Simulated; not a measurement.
# CoPtO2: one geometry, two states

Aim: solve CoPtO2 (derived from a known structure by exchanging atoms) from each of its saved states, at one geometry and mesh, and see which is lowest and how they differ.

Method: DFT, PBE, with U_eff = 6.29 eV on Co d, plane waves, PAW.

## (1) The system as given

Cell: a = 2.843 Å, b = 2.854 Å, c = 6.221 Å, α = 103.29°, β = 103.31°, γ = 60.30°. Nearest neighbours (Å): Pt1: 2 O at 1.89 to 2.12; Co2: 5 O at 1.80 to 2.00; O3: 2 Co at 1.87 to 1.88, 1 Pt at 2.12; O4: 3 Co at 1.80 to 2.00, 1 Pt at 1.89.

The coordinates stand in the input below.

The states: A, Co2 up (collinear spin); B, no atom with a moment over 0.3 μB (no spin polarisation). Each run reads its own saved solution as saved_state.

## (2) State A: the run

File input.yaml:

```yaml
crystal:
  lattice:
    - [1.425122, 2.459801, -0.00313]
    - [-1.436412, 2.466319, -0.002307]
    - [0.002039, -1.648615, 5.999066]
  atoms:
    - { symbol: Pt, position: [0.882916, 0.976309, 0.983475] }
    - { symbol: Co, position: [0.516476, 0.605149, 0.528706] }
    - { symbol: O, position: [0.027484, 0.118174, 0.336305] }
    - { symbol: O, position: [0.944507, 0.942136, 0.68276] }
kpoints:
  mp_grid: { grid: [7, 7, 3], shift: [0.5, 0.5, 0.0] }
magnetization:
  spin_polarized: true
scf:
  occupations: { method: fermi_dirac, width: 0.0196 }
  lower_state_search: "off"
  max_iter: 200
hamiltonian:
  pseudopotentials: { kind: paw }
  xc: pbe
  hubbard:
    projectors: all-electron-ortho-atomic
    sites: [{ species: Co, l: d, u_eff: 6.29 }]
basis:
  ecutwfc: 420
  fft_grid_basis: typed
output:
  forces: true
  stress: true
  eigenvalues: true
  bader: true
  populations: true
  elf: true
  write_potential: true
  volumetric_format: npy
  dos:
    e_range: [-12, 8]
    de: 0.05
    projected: { site_lists: { Co: [Co], O: [O], Pt: [Pt] } }
checkpoint:
  read: saved_state
```

The program printed, cut to the lines that bear on the results:

```text
Warning: checkpoint.read: basis.xc_grid differs: saved 1, current 2 (points along each axis for each point of the dense box; where the key is left out runs that use forces, runs that use the stress, dielectric runs by a finite field, finite-displacement phonons, runs of [...]
Warning: RAYON_NUM_THREADS=1 ignored (pool sized by the plan → 1); use --threads N
Pt: projections on atomic orbitals take those of the free atom [Kr 4d10 4f14] 5s2 5p6 5d9 6s1, of charge +0.00 (hamiltonian.pseudopotentials.projection_atoms); the dataset's partial waves leave at most 9.1e-5 of an orbital's norm unspanned inside its sphere
Co: projections on atomic orbitals take those of the free atom [Ne] 3s2 3p6 3d7 4s2, of charge +0.00 (hamiltonian.pseudopotentials.projection_atoms); the dataset's partial waves leave at most 1.4e-6 of an orbital's norm unspanned inside its sphere
O: projections on atomic orbitals take those of the free atom [He] 2s2 2p4, of charge +0.00 (hamiltonian.pseudopotentials.projection_atoms); the dataset's partial waves leave at most 1.9e-8 of an orbital's norm unspanned inside its sphere
band count auto-derived: 30 (N_el = 47.0; filled up to band 24; 29 by the electrons, moments and atoms)
[...]
Pseudopotentials: kind: paw
Pseudopotential: Pt, paw, valence charge 18, recommended cutoff 420 eV (normal), Pt.paw
Pseudopotential: Co, paw, valence charge 17, recommended cutoff 420 eV (normal), Co.paw
Pseudopotential: O, paw, valence charge 6, recommended cutoff 420 eV (normal), O.paw
Functional definition: PBE
[...]
Crystal: 4 atoms, lattice volume = 42.269 Å³
[...]
SCF converged after 13 iterations
Magnetization: 2.0610 μB (24.5305 up, 22.4695 down)
Absolute magnetization: 2.8130 μB (∫|ρ↑−ρ↓|, with the PAW one-centre terms)
Spin contamination: 0.4133 ħ² per cell (⟨S²⟩ above its minimum at these occupations)
Per-site moments (μB) at R_I (Å): [(-0.11266754443312249, 0.7816166254725546), (2.124077703812088, 0.741534267989378), (-0.1478990120730032, 0.7728081594542102), (-0.020161109770212016, 0.741534267989378)]
Free energy (F): -18777.857873 eV
[...]
E sigma→0 (E₀):  -18777.857056 eV
Entropy (-TS):   -0.001634 eV (-0.408 meV/atom)
Fermi energy:    15.422145 eV
[...]
--- Forces (eV/Å), atoms counted from 1 ---
  atom   1  Pt     0.50880860     1.54946947     4.57595872
  atom   2  Co     1.51661540    -1.38477664    -2.68526829
  atom   3  O     -0.48508281     0.41157388    -2.48967248
  atom   4  O     -1.54034513    -0.57626415     0.59893754
[...]
--- Stress (GPa, compression-positive) ---
       25.291831       4.195372      -1.829283
        4.195218      25.996183      -3.232994
       -1.828630      -3.233684      30.141122
  P = ⅓ Tr σ = 27.1430 GPa (271.430 kbar)
--- Band table (eV; the first three rows and the last of 148) ---
[...]
Occupation matrices written to <dir>
--- Löwdin populations: 4 sites ---
  site symbol       q [e]    m [muB]
     0     Pt     17.4457    -0.1559
     1     Co     15.7315     2.3453
     2      O      6.7835    -0.1597
     3      O      6.8046     0.0147
  spilling = 0.004993 (of n_electrons = 47.000000)
--- Bader charges: 4 sites ---
  site symbol  charge [e]  shift [e]    m [muB]
     0     Pt      0.5344     0.0015    -0.1556
     1     Co      1.4365     0.0050     2.3587
     2      O     -0.9537     0.0010    -0.1433
     3      O     -1.0172     0.0055     0.0012
  estimated error of the sums over rays = 5.0e-4 e
```

It took 99 s on 1 thread of an Arm CPU, shared host; peak memory 0.46 GiB.

## (3) State A: levels and charges

States per cell by energy window, from dos.tsv and pdos.tsv (tetrahedra; eV from the Fermi level):

| from | to | total | up | down | Co d | O p | Pt d |
| --- | --- | --- | --- | --- | --- | --- | --- |
| -8.0 | -7.0 | 2.96 | 1.78 | 1.18 | 1.04 | 1.44 | 0.33 |
| -7.0 | -6.0 | 2.10 | 1.44 | 0.66 | 0.93 | 0.77 | 0.26 |
| -6.0 | -5.0 | 3.25 | 1.57 | 1.68 | 1.08 | 1.21 | 0.73 |
| -5.0 | -4.0 | 3.53 | 1.84 | 1.69 | 0.94 | 1.24 | 1.13 |
| -4.0 | -3.0 | 3.72 | 1.86 | 1.87 | 1.02 | 1.24 | 1.29 |
| -3.0 | -2.0 | 3.40 | 1.47 | 1.94 | 0.83 | 1.01 | 1.38 |
| -2.0 | -1.0 | 3.50 | 1.77 | 1.73 | 0.40 | 1.19 | 1.77 |
| -1.0 | 0.0 | 2.77 | 1.57 | 1.20 | 0.25 | 0.94 | 1.45 |
| 0.0 | 1.0 | 1.32 | 1.02 | 0.30 | 0.16 | 0.54 | 0.53 |
| 1.0 | 2.0 | 0.72 | 0.46 | 0.27 | 0.04 | 0.18 | 0.41 |
| 2.0 | 3.0 | 0.74 | 0.00 | 0.74 | 0.56 | 0.06 | 0.03 |
| 3.0 | 4.0 | 1.68 | 0.30 | 1.37 | 0.83 | 0.23 | 0.16 |
| 4.0 | 5.0 | 2.10 | 0.56 | 1.54 | 0.97 | 0.45 | 0.17 |

By element, from the tables in the log (a charge is positive for electrons lost): Löwdin charges also hold the electrons that the projection spills.

| element | atoms | Bader charge (e) | Bader volume (Å³) | Löwdin charge (e) | Bader moment, size (μB) |
| --- | --- | --- | --- | --- | --- |
| Pt | 1 | +0.53 | 16.4 | +0.55 | 0.16 |
| Co | 1 | +1.44 | 7.4 | +1.27 | 2.36 |
| O | 2 | -1.02 to -0.95 | 8.3 to 10.1 | -0.80 to -0.78 | 0.00 to 0.14 |

Löwdin charges rest on a small set of atomic orbitals that misses 0.5 % of the electrons, so they need not add up to the cell's charge and can differ from Bader's even in sign.

Occupation eigenvalues of the Hubbard shells:

| atom | shell | spin | eigenvalues |
| --- | --- | --- | --- |
| Co2 | d | up | 0.83 0.97 0.99 0.99 1.00 |
| Co2 | d | down | 0.08 0.15 0.22 0.98 0.99 |

The main site moments: Co2 up.

## (4) Run from state B

Changes to input.yaml since step 2:

```diff
@@ -13,3 +13,3 @@
 magnetization:
-  spin_polarized: true
+  spin_polarized: false
 scf:
```

The program printed, cut to the lines that bear on the results:

```text
Warning: checkpoint.read: basis.xc_grid differs: saved 1, current 2 (points along each axis for each point of the dense box; where the key is left out runs that use forces, runs that use the stress, dielectric runs by a finite field, finite-displacement phonons, runs of [...]
Warning: RAYON_NUM_THREADS=1 ignored (pool sized by the plan → 1); use --threads N
Pt: projections on atomic orbitals take those of the free atom [Kr 4d10 4f14] 5s2 5p6 5d9 6s1, of charge +0.00 (hamiltonian.pseudopotentials.projection_atoms); the dataset's partial waves leave at most 9.1e-5 of an orbital's norm unspanned inside its sphere
Co: projections on atomic orbitals take those of the free atom [Ne] 3s2 3p6 3d7 4s2, of charge +0.00 (hamiltonian.pseudopotentials.projection_atoms); the dataset's partial waves leave at most 1.4e-6 of an orbital's norm unspanned inside its sphere
[...]
Free energy (F): -18777.497142 eV
[...]
E sigma→0 (E₀):  -18777.496615 eV
Entropy (-TS):   -0.001054 eV (-0.264 meV/atom)
Fermi energy:    15.871284 eV
[...]
--- Forces (eV/Å), atoms counted from 1 ---
  atom   1  Pt     0.53639186     1.74091351     4.17563383
  atom   2  Co     2.10006734    -1.90123806    -2.90599107
  atom   3  O     -0.12785368     1.52976747    -0.13052800
  atom   4  O     -2.50861398    -1.36945397    -1.13921777
[...]
--- Stress (GPa, compression-positive) ---
        9.963375       4.415370      -7.049858
        4.415371       3.770875      -9.927707
       -7.049858      -9.927702      17.541634
  P = ⅓ Tr σ = 10.4253 GPa (104.253 kbar)
--- Band table (eV; the first three rows and the last of 74) ---
[...]
Occupation matrices written to <dir>
--- Löwdin populations: 4 sites ---
  site symbol       q [e]
     0     Pt     17.4960
     1     Co     15.8779
     2      O      6.7399
     3      O      6.6691
  spilling = 0.004620 (of n_electrons = 47.000000)
--- Bader charges: 4 sites ---
  site symbol  charge [e]  shift [e]
     0     Pt      0.5013     0.0015
     1     Co      1.3900     0.0059
     2      O     -0.9490     0.0013
     3      O     -0.9423     0.0061
  estimated error of the sums over rays = 5.1e-4 e
```

Run time: 62 s. Hardware: 1 thread of an Arm CPU, shared host; peak memory 0.4 GiB.

## (5) State B: levels and charges

Counts of states in windows (eV from the Fermi level; tetrahedra), total and projected:

| from | to | total | Co d | O p | Pt d |
| --- | --- | --- | --- | --- | --- |
| -8.0 | -7.0 | 1.18 | 0.30 | 0.63 | 0.15 |
| -7.0 | -6.0 | 3.46 | 1.12 | 1.67 | 0.48 |
| -6.0 | -5.0 | 3.66 | 1.42 | 1.26 | 0.78 |
| -5.0 | -4.0 | 4.17 | 1.79 | 1.16 | 1.03 |
| -4.0 | -3.0 | 3.56 | 1.08 | 1.04 | 1.29 |
| -3.0 | -2.0 | 2.98 | 0.38 | 0.94 | 1.53 |
| -2.0 | -1.0 | 3.39 | 0.35 | 0.82 | 2.08 |
| -1.0 | 0.0 | 1.40 | 0.13 | 0.29 | 0.89 |
| 0.0 | 1.0 | 2.29 | 1.09 | 0.45 | 0.55 |
| 1.0 | 2.0 | 2.29 | 1.15 | 0.66 | 0.28 |
| 2.0 | 3.0 | 0.35 | 0.16 | 0.12 | 0.03 |
| 3.0 | 4.0 | 1.28 | 0.06 | 0.32 | 0.26 |
| 4.0 | 5.0 | 0.50 | 0.02 | 0.09 | 0.07 |

By element, from the tables in the log (a charge is positive for electrons lost): Löwdin charges also hold the electrons that the projection spills.

| element | atoms | Bader charge (e) | Bader volume (Å³) | Löwdin charge (e) |
| --- | --- | --- | --- | --- |
| Pt | 1 | +0.50 | 16.4 | +0.51 |
| Co | 1 | +1.39 | 7.5 | +1.12 |
| O | 2 | -0.95 to -0.94 | 8.2 to 10.1 | -0.74 to -0.67 |

The Löwdin projection spills 0.5 % of the electrons and depends on the orbitals chosen; where it disagrees with Bader's partition, neither is an observable.

Occupation eigenvalues of the Hubbard shells:

| atom | shell | spin | eigenvalues |
| --- | --- | --- | --- |
| Co2 | d | each | 0.34 0.35 0.99 0.99 0.99 |

## (6) The states side by side

| state | free energy (meV/atom) | largest site moment (μB) | size of the net moment (μB/cell) | gap (eV) | pressure (GPa) | largest force (eV/Å) | SCF cycles |
| --- | --- | --- | --- | --- | --- | --- | --- |
| A | 0.0 | 2.12 | 2.06 | metal | 27.1 | 4.86 | 13 |
| B | 90.2 | – | – | metal | 10.4 | 4.56 | 11 |

What this shows: State A lies lowest, 90.2 meV per atom under state B. The atoms are far from rest (forces to 4.9 eV/Å), so order and character hold for this geometry alone. At the same volume their pressures differ by 16.7 GPa, the state with the larger moments having the higher pressure, so it wants the larger volume. Not all runs allow spin: where it is off, the gap in energy is mostly the cost of forbidding moments, not two ends of one search.

Keep in mind: an odd count of electrons without spin polarisation forces a partly filled band; the k mesh is coarse for a cell without a gap.
